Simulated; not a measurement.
The cell was built from the wurtzite type and relaxed in the same program, and has space group P6_3mc; it needn't be a known or the stable phase.

A run of the program printed the following.

```
hamiltonian.pseudopotentials.datasets: crystal makes datasets for this crystal and solves the spheres of its atoms anew in each pass: cutoff 240.0 eV, the density's 960.0 eV; for an error of 0.50 meV an atom under PBE, 2.0 meV for the cell; an energy difference from a run of another recipe may be off by several times the error for the cell, under r2SCAN by more, where some 0.1 meV an atom stays at smaller errors; P in spheres of 1.201 Å, 5 of its electrons in bands; In in spheres of 1.376 Å, 13 of its electrons in bands, 8 on its site; only band paths and densities of states list, in semicore columns, the levels of the semicore shells that are solved separately: 4s of In, 4p of In
In: output.efg is read without spin–orbit coupling, which moves field gradients at and beside such atoms by some per cent and up to a factor of two; PAW files take it under magnetization.noncollinear and magnetization.spin_orbit
Engine: dft
Pseudopotentials: kind: all_electron
Pseudopotential: In, paw, valence charge 21, recommended cutoff 240 eV (normal), Koelling and Harmon's equation, gaussian nucleus
Pseudopotential: P, paw, valence charge 5, recommended cutoff 240 eV (normal), Koelling and Harmon's equation, gaussian nucleus
Functional definition: PBE
  parameter kappa = 0.804
  parameter beta = 0.06672455060314922
  exchange = pbe_x(kappa = kappa, mu = beta*pi^2/3)
  correlation = pbe_c(beta = beta)
Crystal: 4 atoms, lattice volume = 105.807 Å³
Basis set: ecut = 240 eV, 893 PW (Γ), exchange–correlation on 48×48×72 points (8 copies of the dense FFT grid, shifted against one another)
Bands: 22, of which v1, the nominal top of the filled ones, is band 18 counted from 1 (17 counted from 0)
Symmetry: 12 space group operations
Space group: P63mc (ITA 186), of the structure as read, at distance tolerance 4.7e-5 Å
k-points: 64 of 726 (time reversal used)
Non-local potential: In, projectors of the file, l = 0: 1, l = 1: 1, l = 2: 2
Non-local potential: P, projectors of the file, l = 0: 1, l = 1: 1
PAW form: soft (Blöchl's): semilocal exchange-correlation on the pseudo side does not see the compensation charge
PAW one-centre angular grid: In, 590 points (default); XC on its mesh's 1869 points in the sphere
PAW one-centre angular grid: P, 110 points (default); XC on its mesh's 1947 points in the sphere
Initial density: superposition of atomic densities (neutral atoms: chi_scale 0, normalization atom)
Initial wavefunctions: pseudopotential atomic-orbital guess
Functional: x = pbe(κ = 0.804, μ = 0.2195149727645171), c = pbe(β = 0.06672455060314922)
iter 1 solved again at ethr=7.44e-3 eV; its pass at ethr=1.00e-1 eV (dr2=2.68e0 eV) is discarded
SCF iter   1: F=—  HF=-338711.557071 eV  |F-HF|=—  |Δ(HF+E_count)|=         —  Δρ=3.75e-2  dr2=2.72e0  ethr=7.44e-3  ⟨swp⟩=3.1  Hψ=7043  notcnv=0
preconditioner: auto → Resta (q_TF=auto, 2.280 Å⁻¹)  ε∞=3.9  [insulator: Δε(μ)=0.863 eV  Ē_g=12.628 eV  σ=0.050 eV  W_gap=1.00  n_scr=22 (ndim 8)  ℏωp=21.7 eV  f_vac=0.000  D(μ)=0.00/eV (n_scr^D=0)  ε∞_Penn≈3.9]
SCF iter   2: F=—  HF=-338710.909323 eV  |F-HF|=—  |Δ(HF+E_count)|=   6.48e-1  Δρ=1.80e-2  dr2=4.73e-1  ethr=7.44e-3  ⟨swp⟩=3.0  Hψ=3261  notcnv=0
iter 3 solved again at ethr=9.77e-5 eV; its pass at ethr=1.31e-3 eV (dr2=3.52e-2 eV) is discarded
SCF iter   3: F=—  HF=-338710.835240 eV  |F-HF|=—  |Δ(HF+E_count)|=   7.41e-2  Δρ=5.74e-3  dr2=3.44e-2  ethr=9.77e-5  ⟨swp⟩=2.4  Hψ=6873  notcnv=0  defer=21
SCF iter   4: F=—  HF=-338710.840342 eV  |F-HF|=—  |Δ(HF+E_count)|=   5.10e-3  Δρ=1.56e-3  dr2=3.77e-3  ethr=9.55e-5  ⟨swp⟩=3.2  Hψ=3480  notcnv=0  defer=8
SCF iter   5: F=—  HF=-338710.843290 eV  |F-HF|=—  |Δ(HF+E_count)|=   2.95e-3  Δρ=5.97e-4  dr2=7.06e-4  ethr=1.05e-5  ⟨swp⟩=3.1  Hψ=3434  notcnv=0  defer=5
SCF iter   6: F=—  HF=-338710.844028 eV  |F-HF|=—  |Δ(HF+E_count)|=   7.38e-4  Δρ=3.21e-4  dr2=2.11e-4  ethr=1.96e-6  ⟨swp⟩=3.1  Hψ=3470  notcnv=0  defer=6
SCF iter   7: F=—  HF=-338710.844424 eV  |F-HF|=—  |Δ(HF+E_count)|=   3.96e-4  Δρ=6.37e-5  dr2=6.06e-6  ethr=5.87e-7  ⟨swp⟩=3.1  Hψ=3124  notcnv=0  defer=3
SCF iter   8: F=—  HF=-338710.844443 eV  |F-HF|=—  |Δ(HF+E_count)|=   1.87e-5  Δρ=1.88e-5  dr2=4.87e-7  ethr=1.68e-8  ⟨swp⟩=3.5  Hψ=3454  notcnv=0  defer=2
SCF iter   9: F=-338710.844444 eV  HF=-338710.844444 eV  |F-HF|=3.05e-8  |Δ(HF+E_count)|=   8.29e-7  Δρ=3.18e-6  dr2=1.51e-8  ethr=1.35e-9  ⟨swp⟩=3.2  Hψ=3105  notcnv=0  defer=2
SCF 1 converged in 9 iterations: F = -338710.844441 eV  dr2 = 1.51e-8
  Residual-converged pass: ⟨swp⟩=4.0  Hψ=3853  notcnv=0  max |occ|·‖R‖ = 6.6e-6 eV (tolerance 6.7e-6 eV)  dr2=1.58e-8  dr2_onsite=8.45e-9  max |Δocc| = 9.9e-12
  greatest PAW one-centre occupation: 0.981 electrons in one spin orbital (limit 2), on the In atom at site 0 (counted from 0), in its partial waves of l = 2
NSCF: frozen V_eff on 65 k-points
SCF converged after 9 iterations
Free energy (F): -338710.844441 eV
Harris-Foulkes:  -338710.844441 eV  (|F-HF|=3.05e-8)
Internal energy: -338710.844415 eV  (E = F + TS)
E sigma→0 (E₀):  -338710.844428 eV
Entropy (-TS):   -0.000027 eV (-0.007 meV/atom)
Past the cutoff: the bands carry plane waves up to 1.75 times it, of which those up to 1.5 times it add -0.000351 eV an atom, each by itself; the spheres take 0.000439 eV an atom off the energy for waves past 1.75 times it
By the cutoff:   a pressure is off by up to 0.008 GPa (1.2 times the spheres' own share and the shells' term, over an atom's volume, and 0.004 GPa: a bound that held against runs at twice the plane waves)
Past the cutoffs: a stress includes 0.0023 GPa for waves and charges beyond them, in addition to the slope of what the spheres take
In the spheres:  the bands' charges fall short by 2.1e-6 e at most (sound up to 1e-3), those of shells solved beside the bands by 5.4e-8 e (sound up to 5e-4)
Fermi energy:    8.713078 eV
--- Per-component energies (eV) ---
  The terms above E_closure are by the made datasets' own strengths, without shells solved beside the bands.
--- Forces (eV/Å), atoms counted from 1 ---
  atom   1  In    -0.00000000    -0.00000000    -0.00126123
  atom   2  In     0.00000000     0.00000000    -0.00126123
  atom   3  P      0.00000000    -0.00000000     0.00123312
  atom   4  P      0.00000000     0.00000000     0.00123312
  max |Σ_I F_I| component: 5.62e-5 eV/Å
--- Stress (GPa, compression-positive) ---
       -0.004117      -0.000000       0.000000
       -0.000000      -0.004117       0.000000
       -0.000000       0.000000       0.006153
  P = ⅓ Tr σ = -0.0007 GPa (-0.007 kbar)
  It holds what live shells' own plane waves past their cutoff add
--- PAW observables at the nuclei: V_zz in 10²¹ V/m², potentials from the cell's mean, atoms counted from 1 ---
  atom   1  In V_zz =    +0.372959   η = 0.0000   by run symmetry: allowed
            electrostatic potential = -7935.713773 V   contact ρ = 1132944.221169 e/Å³
  atom   2  In V_zz =    +0.372959   η = 0.0000   by run symmetry: allowed
            electrostatic potential = -7935.713773 V   contact ρ = 1132944.221169 e/Å³
  atom   3  P  V_zz =    +0.247449   η = 0.0000   by run symmetry: allowed
            electrostatic potential = -1494.355466 V   contact ρ = 16033.975256 e/Å³
  atom   4  P  V_zz =    +0.247449   η = 0.0000   by run symmetry: allowed
            electrostatic potential = -1494.355466 V   contact ρ = 16033.975256 e/Å³
--- Band table (eV; the first three rows and the last of 64) ---
  k-point 0: bands = ["-5.8160", "-5.7169", "-5.7118", "-5.7118", "-5.6928", "-5.6928", "-5.6028", "-5.6028", "-5.5741", "-5.5741", "-2.8132", "-1.2415", "2.9067", "7.4621", "7.4621", "8.3263", "8.4230", "8.4230", "8.9240", "9.5638"]
  k-point 1: bands = ["-5.8095", "-5.7237", "-5.7108", "-5.7108", "-5.6944", "-5.6944", "-5.6006", "-5.6006", "-5.5757", "-5.5757", "-2.7399", "-1.4069", "3.2059", "7.3950", "7.5162", "7.5162", "8.3448", "8.3448", "9.6344", "9.6990"]
  k-point 2: bands = ["-5.7916", "-5.7420", "-5.7080", "-5.7080", "-5.6985", "-5.6985", "-5.5947", "-5.5947", "-5.5804", "-5.5804", "-2.5256", "-1.7837", "3.9769", "6.1907", "7.6698", "7.6698", "8.1442", "8.1442", "9.8361", "10.2183"]
  k-point 63: bands = ["-5.8368", "-5.8368", "-5.6655", "-5.6655", "-5.6601", "-5.6601", "-5.5949", "-5.5949", "-5.5865", "-5.5865", "-0.7834", "-0.7834", "2.9474", "2.9474", "5.4594", "5.4594", "7.0451", "7.0451", "10.8886", "10.8886"]
```

The cell and starting positions:

```
CELL_PARAMETERS angstrom
4.20694 0.00000 0.00000
-2.10347 3.64332 0.00000
0.00000 0.00000 6.90318
ATOMIC_POSITIONS crystal
In 0.33333 0.66667 0.00063
In 0.66667 0.33333 0.50063
P 0.33333 0.66667 0.37537
P 0.66667 0.33333 0.87537
```

Parts of the input that the log doesn't repeat:

```yaml
  band_path:
    path:
      - [0.0, 0.0, 0.0]
      - [0.5, 0.0, 0.0]
      - [0.3333333333, 0.3333333333, 0.0]
      - [0.0, 0.0, 0.0]
      - [0.0, 0.0, 0.5]
      - [0.5, 0.0, 0.5]
      - [0.3333333333, 0.3333333333, 0.5]
      - [0.0, 0.0, 0.5]
      - [0.5, 0.0, 0.5]
    npoints: 8
output:
  forces: true
  stress: true
  eigenvalues: true
  efg: { contact_densities: true }
```

Problem. Write the input that produced this log.

Solution. 
```yaml
crystal:
  lattice:
    - [4.2069403033, 0.0, 0.0]
    - [-2.1034701516, 3.6433171749, 0.0]
    - [0.0, 0.0, 6.9031834386]
  atoms:
    - { symbol: In, position: [0.3333333333, 0.6666666667, 0.000631144] }
    - { symbol: In, position: [0.6666666667, 0.3333333333, 0.500631144] }
    - { symbol: P, position: [0.3333333333, 0.6666666667, 0.375368856] }
    - { symbol: P, position: [0.6666666667, 0.3333333333, 0.875368856] }
kpoints:
  mp_grid: { grid: [11, 11, 6] }
  band_path:
    path:
      - [0.0, 0.0, 0.0]
      - [0.5, 0.0, 0.0]
      - [0.3333333333, 0.3333333333, 0.0]
      - [0.0, 0.0, 0.0]
      - [0.0, 0.0, 0.5]
      - [0.5, 0.0, 0.5]
      - [0.3333333333, 0.3333333333, 0.5]
      - [0.0, 0.0, 0.5]
      - [0.5, 0.0, 0.5]
    npoints: 8
scf:
  occupations: { method: fermi_dirac, width: 0.05 }
hamiltonian:
  xc: pbe
  pseudopotentials: { kind: all_electron, datasets: crystal }
output:
  forces: true
  stress: true
  eigenvalues: true
  efg: { contact_densities: true }
```
This is the input that was run; digits and keys that the log doesn't show could differ in an equivalent one.

Cost: the run behind this (4 atoms in its input) took 50 s of wall time on one thread (processor not recorded). The program was a development build.
